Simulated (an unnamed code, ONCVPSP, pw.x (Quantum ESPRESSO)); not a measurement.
# Equation-of-state test of one ONCV potential (Co)

* Element: Co
* Generator: ONCVPSP 4.0.1
* Type: optimised norm-conserving Vanderbilt (ONCV)
* Functional: PBE
* Relativity: scalar-relativistic
* Frozen core: [Ne]
* Valence charge: 17
* Reference configuration: 3s2 3p6 3d7 4s1.75 4p0.25
* Partial waves: 3s+4s: rc 1.40 bohr, ncon 4, nbas 8, qcut 10.3 1/bohr, 2 projectors; 3p+4p: rc 1.50 bohr, ncon 4, nbas 8, qcut 11.4 1/bohr, 2 projectors; 3d: rc 1.30 bohr, ncon 3, nbas 7, qcut 12.3 1/bohr, 2 projectors, debl 3.3 Ha
* Local potential: polynomial inside 1.05 bohr (lpopt 5, dvloc0 0 Ha)
* Core correction: none

Atomic tests: cutoffs needed: 57 Ha and 64 Ha (the cutoffs (Ha) at which the residual kinetic energy of the hardest occupied pseudo-wave falls to 1 and 0.1 mHa per electron); ghost test: no bound ghost flagged; no localised positive-energy state flagged; configuration tests: 1 of 4 tests not solved or not reliable.

Crystal test: bcc Co in pw.x 7.5, no spin, 17³ k-points, Fermi–Dirac smearing 0.01 Ry, cutoffs 150/600 Ry. The reference is all-electron LAPW (unnamed code) with the same functional, mesh and smearing; V0 and B0 come from Birch–Murnaghan fits to the pressures at five volumes. Errors are pseudo minus all-electron; Δ is the rms difference of the E(V) curves that follow from these fits, minima aligned, over ±6 % about the mean V0. Mesh and smearing are coarse, so the numbers serve the comparison and aren't converged zero-temperature values; the lattice is a test structure that the element need not adopt. Spin polarisation and strong correlation are left out, which matters for this element.

```csv
V (Å³/atom),P all-electron (GPa),P pseudo (GPa)
10.087,13.21,13.10
10.353,6.01,5.96
10.618,-0.22,-0.29
10.883,-5.61,-5.67
11.149,-10.27,-10.40
```

All-electron: a0 = 2.768 Å (V0 = 10.61 Å³/atom), B0 = 232.6 GPa.

Pseudopotential: mean pressure error (GPa): -0.08; a0 (Å): 2.768; a0 error (%): -0.01; B0 error (%): +0.2; Δ (meV/atom): 0.2. Atomic configuration tests: 1 of 4 tests not solved or not reliable.

Q: At the middle volume, how do free energy and pressure move when the wave cutoff is lowered (ecutrho kept at four times it)?

A:

```json
{"cutoff (Ry)": "68", "shift of F (meV/atom)": "+18942.7", "shift of P (GPa)": "-937.20"}
{"cutoff (Ry)": "90", "shift of F (meV/atom)": "+2968.6", "shift of P (GPa)": "-267.42"}
{"cutoff (Ry)": "120", "shift of F (meV/atom)": "+73.1", "shift of P (GPa)": "-13.79"}
```

Input at the middle volume:

```
&control
  calculation='scf', prefix='x', pseudo_dir='./', outdir='./tmp', tstress=.true., disk_io='none'
/
&system
  ibrav=0, nat=1, ntyp=1, ecutwfc=150, ecutrho=600, nbnd=17,
  occupations='smearing', smearing='fd', degauss=0.01
/
&electrons
  conv_thr=1e-09, mixing_beta=0.4, electron_maxstep=70
/
ATOMIC_SPECIES
Co 1.0 Co.UPF
CELL_PARAMETERS angstrom
  -1.38461036 1.38461036 1.38461036
  1.38461036 -1.38461036 1.38461036
  1.38461036 1.38461036 -1.38461036
ATOMIC_POSITIONS crystal
Co 0.0000 0.0000 0.0000
K_POINTS automatic
17 17 17 0 0 0
```

```bash
pw.x < Co.scf.in > Co.scf.out
```

Lines of the output:

```
Message from routine setup:
     using ibrav=0 with symmetry is DISCOURAGED, use correct ibrav instead
     lattice parameter (alat)  =       4.5320  a.u.
     unit-cell volume          =      71.6538 (a.u.)^3
     number of electrons       =        17.00
     number of Kohn-Sham states=           17
     kinetic-energy cutoff     =     150.0000  Ry
     charge density cutoff     =     600.0000  Ry
     scf convergence threshold =      1.0E-09
     Exchange-correlation= PBE
     number of k points=   165  Fermi-Dirac smearing, width (Ry)=  0.0100
     iteration #  1     ecut=   150.00 Ry     beta= 0.40
     total energy              =    -288.97094680 Ry
     estimated scf accuracy    <       0.01737330 Ry
     iteration #  2     ecut=   150.00 Ry     beta= 0.40
     total energy              =    -288.97575603 Ry
     estimated scf accuracy    <       0.00606042 Ry
     iteration #  3     ecut=   150.00 Ry     beta= 0.40
     total energy              =    -288.97674946 Ry
     estimated scf accuracy    <       0.00007460 Ry
     iteration #  4     ecut=   150.00 Ry     beta= 0.40
     total energy              =    -288.97675590 Ry
     estimated scf accuracy    <       0.00000421 Ry
     iteration #  5     ecut=   150.00 Ry     beta= 0.40
     total energy              =    -288.97675644 Ry
     estimated scf accuracy    <       0.00000028 Ry
     iteration #  6     ecut=   150.00 Ry     beta= 0.40
     total energy              =    -288.97675648 Ry
     estimated scf accuracy    <       0.00000001 Ry
     iteration #  7     ecut=   150.00 Ry     beta= 0.40
     total energy              =    -288.97675647 Ry
     estimated scf accuracy    <       0.00000001 Ry
     iteration #  8     ecut=   150.00 Ry     beta= 0.40
     total energy              =    -288.97675647 Ry
     estimated scf accuracy    <          3.8E-09 Ry
     iteration #  9     ecut=   150.00 Ry     beta= 0.40
     the Fermi energy is    19.1712 ev
!    total energy              =    -288.97675647 Ry
     estimated scf accuracy    <          3.5E-10 Ry
     smearing contrib. (-TS)   =      -0.01409086 Ry
     The total energy is F=E-TS. E is the sum of the following terms:
     one-electron contribution =    -138.16286397 Ry
     hartree contribution      =      79.88798195 Ry
     xc contribution           =     -29.70848841 Ry
     ewald contribution        =    -200.97929519 Ry
     convergence has been achieved in   9 iterations
          total   stress  (Ry/bohr**3)                   (kbar)     P=       -2.91
     Message from routine punch:
     Nothing written, as per user request (disk_io='none')
```

The run at the middle volume (165 k-points, 9 iterations) took about 96 s on one core of a shared host (Intel(R) Xeon(R) Processor @ 2.60GHz, 24 threads, 31 GiB, load 14).
